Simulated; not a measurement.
# Guessed and relaxed cells of MgCd4S3

Recipe of this trial structure of MgCd4S3: species swapped into a database cell of RbCd4As3 (R-3m, No. 166), with Mg on the Rb sites and S on the As sites. The dimensions are guesses.

start.cif

```cif
data_structure
_symmetry_space_group_name_H-M 'R-3m:H'
_symmetry_Int_Tables_number 166
_cell_length_a 4.2784
_cell_length_b 4.2784
_cell_length_c 35.3212
_cell_angle_alpha 90.000
_cell_angle_beta 90.000
_cell_angle_gamma 120.000
_cell_volume 559.92
loop_
_atom_site_label
_atom_site_type_symbol
_atom_site_symmetry_multiplicity
_atom_site_Wyckoff_symbol
_atom_site_fract_x
_atom_site_fract_y
_atom_site_fract_z
_atom_site_occupancy
Mg1 Mg 3 b 0.33333 0.66667 0.16667 1
Cd1 Cd 6 c 0.00000 0.00000 0.08647 1
Cd2 Cd 6 c 0.00000 0.00000 0.30242 1
S1 S 6 c 0.00000 0.00000 0.23100 1
S2 S 3 a 0.00000 0.00000 0.00000 1
```

The calculation used an electronic-structure code, DFT PBE, scalar-relativistic, plane waves, PAW. Cutoff 420 eV, Gaussian smearing, Γ-centred meshes. Cell and atoms relax first on a coarse mesh, the cell is then made exact in the group found at 0.06 to 0.08 Å, and last on a converged mesh; the steps can't lower the symmetry of their start. No spin polarisation.

end.cif

```cif
data_structure
_symmetry_space_group_name_H-M 'R-3m:H'
_symmetry_Int_Tables_number 166
_cell_length_a 3.7565
_cell_length_b 3.7565
_cell_length_c 42.6029
_cell_angle_alpha 90.000
_cell_angle_beta 90.000
_cell_angle_gamma 120.000
_cell_volume 520.65
loop_
_atom_site_label
_atom_site_type_symbol
_atom_site_symmetry_multiplicity
_atom_site_Wyckoff_symbol
_atom_site_fract_x
_atom_site_fract_y
_atom_site_fract_z
_atom_site_occupancy
Mg1 Mg 3 b 0.66667 0.33333 0.83333 1
Cd1 Cd 6 c 0.33333 0.66667 0.75880 1
Cd2 Cd 6 c 0.33333 0.66667 0.96088 1
S1 S 6 c 0.33333 0.66667 0.86790 1
S2 S 3 a 0.00000 0.00000 0.00000 1
```

The symmetry stays R-3m (No. 166). The volume per atom shrinks by 7.0 %, from 23.3 to 21.7 Å³. The shortest distance goes from 2.52 Å (Cd–S) to 2.62 Å (Mg–S). The ratio c/a of the conventional cell changes by a factor of 1.37.

| Property | Result |
| --- | --- |
| Volume per atom | 21.69 Å³ |
| Density | 5.46 g/cm³ |
| Energy over the elements | −0.49 eV/atom |
| Gap on the 12×12×12 mesh of the 8-atom cell | 0 eV (a metal) |

Energies over the elements count from the elements' standard structures at the same level, with no fitted energy shifts.

The last run used Gaussian smearing of 0.10 eV. The reference form of S is held partly by dispersion forces, which this level lacks. A structure relaxed within its symmetry needn't be a true minimum. Another cell of the same search, in P-3m1, lies 93 meV/atom lower, so this cell isn't the stable form at this level.

Cost: 3 of the runs behind this (PBE cell relaxation; inputs of 8 atoms) needed 93 s to 8.5 min of wall time each, on one thread of Intel Xeon Platinum 8259CL (Skylake/Cascade Lake). Launch command: `dft run input.yaml --threads 1 --pin off --max-ram 2560MiB --backend cpu --events-out ev --progress --plain --runs-dir out`. The hosts were shared, so the times are rough. The program was a development build.
